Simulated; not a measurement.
# BeBr2: the band gap up the ladder of functionals

An exercise on one series of results from a longer session: the logs are not shown, and one member is left open.

Code: an electronic-structure code. PAW datasets, plane waves. The cell comes from a prototype generator: it can be a known phase or a hypothetical one. Spin polarisation is off.

## The system as given

The cell was relaxed beforehand with r2SCAN.

The symmetry is Fm-3m (No. 225, cubic); a = 6.477 Å in the conventional setting, 22.64 Å³ an atom. Near Be stand 8 Br at 2.80 Å; near Br stand 4 Be at 2.80 Å.

As a file:

Space group Fm-3m (No. 225). a = 6.477 Å, b = 6.477 Å, c = 6.477 Å, α = 90.00°, β = 90.00°, γ = 90.00°
```json
{"atom": "Be", "site": "4a", "symmetry": "m-3m", "x": "0.0000", "y": "0.0000", "z": "0.0000"}
{"atom": "Br", "site": "8c", "symmetry": "-43m", "x": "0.2500", "y": "0.7500", "z": "0.7500"}
```

The first run:

Input file input.yaml:

```yaml
crystal:
  lattice:
    - [0.0, 3.2382839282, 3.2382839282]
    - [3.2382839282, 0.0, 3.2382839282]
    - [3.2382839282, 3.2382839282, 0.0]
  atoms:
    - { symbol: Be, position: [0.0, 0.0, 0.0] }
    - { symbol: Br, position: [0.25, 0.25, 0.25] }
    - { symbol: Br, position: [0.75, 0.75, 0.75] }
kpoints:
  mp_grid: { grid: [8, 8, 8] }
  band_path:
    path:
      - [[0.0, 0.0, 0.0], [0.5, 5.113807026889e-35, 0.5], [0.625, 0.25, 0.625]]
      - [[0.375, 0.375, 0.75], [0.0, 0.0, 0.0], [0.5, 0.5, 0.5], [0.5, 0.25, 0.75], [0.5, 5.113807026889e-35, 0.5]]
    npoints: 10
hamiltonian:
  xc: pbe
scf:
  occupations: { method: fermi_dirac, width: 0.02 }
  n_extra_bands: 4
output:
  forces: true
  stress: true
  eigenvalues: true
  write_density: true
  write_potential: true
  elf: true
  volumetric_format: npy
```

Launch:

```console
$ dft run input.yaml --threads 2 --pin off --max-ram 2211MiB --backend cpu --events-out ev --progress --plain --runs-dir out
```

Steps of the session up to this table: Band structure with PBE; r2SCAN; HSE06; Single point with PBE+SOC; PBE0 at the same geometry; LDA at the same geometry; Quasiparticle levels, G0W0@PBE; One-shot GW from PBE; Single point with DDH-PBE0; Single point with HSE06+SOC; r2SCAN0 at the same geometry; Hartree-Fock.

One of the session's tables, all rows but one given; the rest of the session is left out.

```
                     level  gap (eV)
                       PBE      0.24
                    r2SCAN      0.81
                     HSE06      1.08
                   PBE+SOC      0.25
                      PBE0      1.73
                       LDA      0.19
G0W0@PBE (202 empty bands)      1.13
G0W0@PBE (503 empty bands)         ?
                  DDH-PBE0      1.20
                 HSE06+SOC      1.08
                   r2SCAN0      2.14
              Hartree-Fock      7.24
```

**Question.** Estimate the row for G0W0@PBE (503 empty bands).

**Answer.** gap (eV): 1.28. In the column «gap (eV)» it lies between DDH-PBE0 (1.20) and PBE0 (1.73).

Meshes: PBE 8×8×8, r2SCAN 8×8×8, HSE06 6×6×6, PBE+SOC 8×8×8, PBE0 6×6×6, LDA 8×8×8, DDH-PBE0 6×6×6, HSE06+SOC 4×4×4, r2SCAN0 6×6×6, Hartree-Fock 6×6×6

The gap runs from 0.19 eV (LDA) to 7.24 eV (Hartree-Fock). PBE reaches 19 % of the G0W0@PBE value, and r2SCAN 63 %. PBE0 lies 0.66 eV above HSE06, which differs from it by screening the long-range exchange. Hartree-Fock lies above G0W0@PBE by 6.0 eV. G0W0 here is at a finite number of bands, screening cutoff and k mesh, not at the basis limit.

Limits of these values: Warnings in the runs' records: stress exchange threshold loose, stress scf threshold loose.

Timing: 12 timed runs behind this (inputs of 3 atoms) took 2.3 s to 5 min of wall time each (median 3.1 min), on 2 threads of Intel Xeon at 2.5 GHz (Skylake/Cascade Lake). Of these: LDA single point, 2.3 s; PBE band structure, 7.8 s; r2SCAN single point, 12 s; PBE0 single point, 3.5 min; r2SCAN0 single point, 3.6 min; HSE06 single point, 5 min. The times give a sense of scale, and aren't a controlled comparison. The hosts were shared, and the program was a development build.
